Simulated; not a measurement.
All numbers below come from an electronic-structure code, DFT PBE, scalar-relativistic, plane waves, PAW. Settings: cutoff 420 eV, Γ-centred meshes spaced at most about 0.3 Å⁻¹, and about 0.25 Å⁻¹ or finer for metals (2π included), Gaussian smearing. No spin polarisation in the final relaxations.

All energies are static (0 K, no zero-point motion).

Compare these two cells of Zr5AlN6, each relaxed at this level.

A.

```
Zr Al N
1.0
     3.14573    0.00000    0.00000
    -1.57286    2.72428    0.00000
     0.00000    0.00000   16.37257
Zr Al N
5 1 6
Cartesian
  0.0000 1.8162 0.0000
  0.0000 1.8162 5.5110
  0.0000 1.8162 10.8616
  1.5729 0.9081 2.7807
  1.5729 0.9081 13.5919
  1.5729 0.9081 8.1863
  0.0000 0.0000 14.9848
  0.0000 0.0000 4.1448
  0.0000 0.0000 9.4321
  0.0000 0.0000 1.3878
  0.0000 0.0000 6.9405
  0.0000 0.0000 12.2278
```

B.

```
Zr Al N
1.0
     5.45481    0.00000    0.00000
    -2.72741    4.72401    0.00000
     0.00000    0.00000    5.44660
Zr Al N
5 1 6
Direct
  0.66667 0.33333 0.00000
  0.33333 0.66667 0.00000
  0.00000 0.33139 0.50000
  0.66861 0.66861 0.50000
  0.33139 0.00000 0.50000
  0.00000 0.00000 0.00000
  0.67790 0.00000 0.75616
  0.32210 0.32210 0.75616
  0.00000 0.67790 0.75616
  0.67790 0.00000 0.24384
  0.32210 0.32210 0.24384
  0.00000 0.67790 0.24384
```

Question: Which arrangement of the elements on these sites is preferred, and by what margin?

Answer: A is lower, by 25 meV/atom. The two share one framework of sites and differ in which element sits where. A has space group P-6m2 (No. 187), 11.7 Å³/atom and no gap on its mesh; B has space group P-62m (No. 189), 11.7 Å³/atom and no gap. Counting N atoms around Al and Zr (those within 1.25 times the shortest such distance or 1.15 times the sum of covalent radii), A and B both have Zr 6, Al 6. In A, around Zr on a site of symmetry -6m2 lie 6 N at 2.29 Å and 12 Zr at 3.15–3.32 Å; around Al lie 6 N at 2.20 Å, 6 Al at 3.15 Å and 6 Zr at 3.23 Å; around N on its first site lie 6 Zr at 2.29 Å; 4 more sites not described. In B, Zr on a site of symmetry -6 has 6 N at 2.28 Å, 3 Al at 3.15 Å and 9 Zr at 3.15–3.28 Å; around Al lie 6 N at 2.20 Å and 12 Zr at 3.15–3.27 Å; N is surrounded by 1 Al at 2.20 Å and 5 Zr at 2.26–2.35 Å; 1 more site not described. Both come from invented guesses. A third cell relaxed alike, in P4/mmm, lies 102 meV/atom below the lower of the two.

Cells relaxed within their symmetry can be saddle points.

Cost: 3 of the runs behind this (PBE cell relaxation; inputs of 12 atoms) needed 7.6 to 11 min of wall time each, on one thread of Intel Xeon at 2.5 GHz (Skylake/Cascade Lake). Launch command: `dft run input.yaml --threads 1 --pin off --max-ram 2560MiB --backend cpu --events-out ev --progress --plain --runs-dir out`. The hosts were shared, and the program was a development build.
